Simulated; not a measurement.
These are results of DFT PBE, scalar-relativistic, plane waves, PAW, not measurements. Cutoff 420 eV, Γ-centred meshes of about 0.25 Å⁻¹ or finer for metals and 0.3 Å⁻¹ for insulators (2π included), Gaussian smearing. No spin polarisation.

Temperature and zero-point effects are left out.

Two relaxed structures of ZnIn2O4:

A.

```
Zn In O
1.0
    -3.16514    3.22986    4.49707
     3.16514   -3.22986    4.49707
     3.16514    3.22986   -4.49707
Zn In O
2 4 8
Direct
  0.50000 0.50000 0.50000
  0.50000 0.00000 0.00000
  0.88121 0.63121 0.25000
  0.11879 0.36879 0.75000
  0.50000 0.00000 0.50000
  0.00000 0.00000 0.00000
  0.74078 0.22551 0.98473
  0.28102 0.75816 0.52285
  0.73531 0.75816 0.97715
  0.74078 0.75606 0.51527
  0.25922 0.24394 0.48473
  0.26469 0.24183 0.02285
  0.25922 0.77449 0.01527
  0.71898 0.24183 0.47715
```

B.

```
Zn In O
1.0
     1.75785    1.01490    8.87782
    -1.75785    1.01490    8.87782
     0.00000   -2.02979    8.87782
Zn In O
1 2 4
Direct
  0.22021 0.22021 0.22021
  0.78633 0.78633 0.78633
  0.99865 0.99865 0.99865
  0.86985 0.86985 0.86985
  0.29554 0.29554 0.29554
  0.12444 0.12444 0.12444
  0.70499 0.70499 0.70499
```

Task: Which is lower in energy, and by how much?

Result: A is lower, by 14 meV/atom. A has space group Imma (No. 74), 13.1 Å³/atom and a gap of 0.32 eV on its mesh; B has space group R3m (No. 160), 13.6 Å³/atom and a gap of 0.52 eV. Counting O atoms around In and Zn (those within 1.25 times the shortest such distance or 1.15 times the sum of covalent radii, 1.27 where that leaves under three; a slash parts the counts of unlike sites), A has Zn 6, In 4/6 and B has Zn 4, In 5/6. The denser one is the lower, and pressure would at first widen the difference. Both come from trial cells of a structure search, whose lowest cell (spinel type, Fd-3m, 13.2 Å³/atom) lies 34 meV/atom below the lower of the two.

Kohn–Sham gaps at this level usually fall short of measured ones. Small gaps are read on the mesh alone, and bands can cross between its points. Cells relaxed within their symmetry can be saddle points. Some candidate types were left out of the draw beforehand, so a known form may be missing.

Time and hardware: 3 of the runs behind this (PBE cell relaxation; inputs of 7 to 14 atoms) took 55 s to 6.9 min of wall time each, on one thread of Intel Xeon Platinum 8375C (Ice Lake). Launch command: `dft run input.yaml --threads 1 --pin off --max-ram 2560MiB --backend cpu --events-out ev --progress --plain --runs-dir out`. The hosts were shared with other jobs. The program was a development build.
